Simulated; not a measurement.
Input and command of a calculation (plane waves; scalar-relativistic PAW potentials unless the input names others):

```yaml
crystal:
  lattice:
    - [5.6176314536, 0.0, 0.0]
    - [0.0, 5.6176314536, 0.0]
    - [0.0, 0.0, 5.6176314536]
  atoms:
    - { symbol: Re, position: [0.0, 0.0, 0.0], spin: 2.7 }
    - { symbol: I, position: [0.5, 0.0, 0.0], spin: 0.11 }
    - { symbol: I, position: [0.0, 0.5, 0.0], spin: 0.11 }
    - { symbol: I, position: [0.0, 0.0, 0.5], spin: 0.11 }
basis:
  ecutwfc: 420
kpoints:
  mp_grid: { grid: [8, 8, 8] }
hamiltonian:
  xc: pbe
  hubbard: { sites: [{ species: I, l: f, u_eff: 4.0 }] }
scf:
  occupations: { method: gaussian, width: 0.1 }
  max_iter: 60
output:
  forces: true
  eigenvalues: true
  stress: true
magnetization:
  spin_polarized: true
```

```bash
dft run input.yaml --threads 1 --pin off --max-ram 2560MiB --backend cpu --events-out ev --progress --plain --runs-dir out
```

Q: What will the program do with this input?

A: The program refuses it, because of a U on a shell that isn't there (hamiltonian.hubbard: not typed → {"sites": [{"species": "I", "l": "f", "u_eff": 4.0}]}). Without that key it is accepted.

Abridged log:
```
Error: inconsistent input (hamiltonian.hubbard.sites[].l, hamiltonian.hubbard.sites[].shell): the file of I doesn't list 4f, and it can't be added: PBE doesn't bind the shell 4f of the free atom, whose level lies at +1.12 eV. Type an atom or ion with it (hamiltonian.pseudopotentials.projection_atoms), take another file or name another shell
```